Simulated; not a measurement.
P2O3: the change of pressure and energy above lowest point with volume per atom

Equation of state of a cubic crystal from periodic Kohn-Sham density functional theory without spin; pressure corrected for the finite basis. The results are calculated, by a development build.

Cell of the first row (space group Pn-3m, No. 224):
```
CELL_PARAMETERS angstrom
4.73400 0.00000 0.00000
0.00000 4.73400 0.00000
0.00000 0.00000 4.73400
ATOMIC_POSITIONS crystal
P 0.25000 0.25000 0.25000
P 0.75000 0.75000 0.25000
P 0.75000 0.25000 0.75000
P 0.25000 0.75000 0.75000
O 0.50000 0.00000 0.00000
O 0.00000 0.50000 0.00000
O 0.00000 0.00000 0.50000
O 0.50000 0.50000 0.00000
O 0.50000 0.00000 0.50000
O 0.00000 0.50000 0.50000
```

Settings of every row: formula P2O3; structure type cubic X2O3; functional PBE; spin treatment none; k mesh 12x12x12; occupation method fermi-dirac; occupation width 0.061225619 eV; wave cutoff 420 eV; datasets soft-1 PAW; density cutoff ratio 4.

Limits: a cubic model structure, not a phase known at ambient conditions; modest k-mesh, values are not fully converged in k.

| row | volume per atom (Å³) | pressure (GPa) | energy above lowest point (meV/atom) |
| --- | --- | --- | --- |
| 1 | 10.609 | 9.23 | 18.53 |
| 2 | 10.835 | 5.85 | 7.94 |
| 3 | 11.061 | ? | ? |
| 4 | 11.286 | -0.031 | 0 |
| 5 | 11.512 | -2.575 | 1.87 |
| 6 | 11.738 | -4.883 | 7.15 |
| 7 | 11.963 | -6.975 | 15.53 |

Question: what pressure and energy above lowest point should row 3 give?

Worked fit of pressure. Take u = (V_r/V)^(2/3) − 1 with V_r = 11.399 Å³ an atom, which is twice the finite (Eulerian) strain; such expansions in the strain, on which the Birch-Murnaghan equation of state is built, carry the rest volume and the bulk modulus. The shown rows have u = 0.04905, 0.03441, 0.00666, -0.00655, -0.01935, -0.03168. Least squares give pressure = −1.3314 + 192.71 × u + 461.62 × u² GPa; a straight line predicts inner rows, each left out in turn, worse (root mean square 0.29 against 0.0054 GPa). The rows lie off it by -0.002, 0.004, -0.004, -0.001, 0.004, -0.002. The pressure vanishes at u = 0.0068, or V = 11.28 Å³ an atom, and there the bulk modulus at fixed shape and fractions is B = −V dP/dV = (2/3)(1 + u) dP/du = 134 GPa. The withheld row has u = 0.02027, so the fit gives −1.3314 + 192.71 × (0.02027) + 461.62 × (0.02027)² = 2.764 GPa.

The calculation gave 2.771 GPa. The fit lies 0.007 GPa (0.043 % of the column's range) below it; its largest miss of a shown row is 0.004 GPa.

Worked fit of energy above lowest point. Take u = (V_r/V)^(2/3) − 1 with V_r = 11.399 Å³ an atom, which is twice the finite (Eulerian) strain; such expansions in the strain, on which the Birch-Murnaghan equation of state is built, carry the rest volume and the bulk modulus. The shown rows have u = 0.04905, 0.03441, 0.00666, -0.00655, -0.01935, -0.03168. Least squares give energy above lowest point = 0.484 − 141.63 × u + 10467.8 × u² − 1623 × u³ meV/atom; a parabola predicts inner rows, each left out in turn, worse (root mean square 0.033 against 0.011 meV/atom). The rows lie off it by 0.00, 0.00, 0.00, 0.01, -0.01, 0.00. Its lowest point lies at u = 0.0068, or V = 11.28 Å³ an atom, and the curvature there gives the bulk modulus at fixed shape and fractions, B = (4/9)(1 + u)² E″(u)/V = 133 GPa. The withheld row has u = 0.02027, so the fit gives 0.484 − 141.63 × (0.02027) + 10467.8 × (0.02027)² − 1623 × (0.02027)³ = 1.90 meV/atom.

The calculation gave 1.91 meV/atom. The fit lies 0.01 meV/atom (0.054 % of the column's range) below it, one unit of the last digit.
